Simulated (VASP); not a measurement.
Wanted: the native input for a VASP 6.6.1 run.

```
Task                   : single point
Functional             : PBE
Dispersion             : D3(BJ)
Potentials or basis    : VASP PAW PBE potentials, release 64 (In_d, P, Cl)
Cutoff                 : 520 eV
k mesh                 : 9 × 9 × 1
Occupations            : gaussian, width 0.02 eV
Spin                   : no spin polarisation
Dipole correction      : yes
Further INCAR settings : ALGO = Fast; EDIFF = 1e-06; NBANDS = 24
```

The structure of InPCl2 lies in POSCAR:

```
InPCl2
1.0
    4.0834236840      0.0000000000      0.0000000000
   -2.0417118420      3.5363486448      0.0000000000
    0.0000000000      0.0000000000     34.5200000000
In P Cl
1 1 2
Direct
    0.3333333333      0.6666666667      0.4772506144
    0.6666666667      0.3333333333      0.4510057376
    0.3333333333      0.6666666667      0.5446351446
    0.6666666667      0.3333333333      0.3912452358
```

The cell was built by a generator and needn't be a form met in nature.

The cell isn't the ideal one: biaxial strain -0.040, atoms relaxed.

These files were run (other wordings do the same):

INCAR

```
SYSTEM = InPCl2
ALGO = Fast
DIPOL = 0.5 0.5 0.466
EDIFF = 1E-6
ENCUT = 520
GGA = PE
IDIPOL = 3
ISIF = 2
ISMEAR = 0
IVDW = 12
LASPH = .True.
LCHARG = .False.
LDIPOL = .True.
LREAL = .False.
LWAVE = .False.
NBANDS = 24
NELM = 100
PREC = Accurate
SIGMA = 0.02
```

KPOINTS

```
k-points
0
Gamma
  9 9 1
  0 0 0
```

Potentials or basis: VASP PAW PBE potentials, release 64 (In_d, P, Cl).

The run is started by

```console
$ cat potpaw_PBE.64/In_d/POTCAR potpaw_PBE.64/P/POTCAR potpaw_PBE.64/Cl/POTCAR > POTCAR
$ mpirun -np 1 vasp_std > vasp.out
```

Results of the run:

```yaml
Largest_force: 0.099 eV/Å
Band_gap_on_the_k_mesh: 1.73 eV, direct
Dispersion_energy_per_atom: -0.169 eV
```

Caveat: spin-orbit coupling is left out, which moves the levels of the heavy elements.

It took 3.2 min on 1 thread of AMD EPYC 9R45 (Zen 5), on a shared host, peak memory 0.6 GiB.
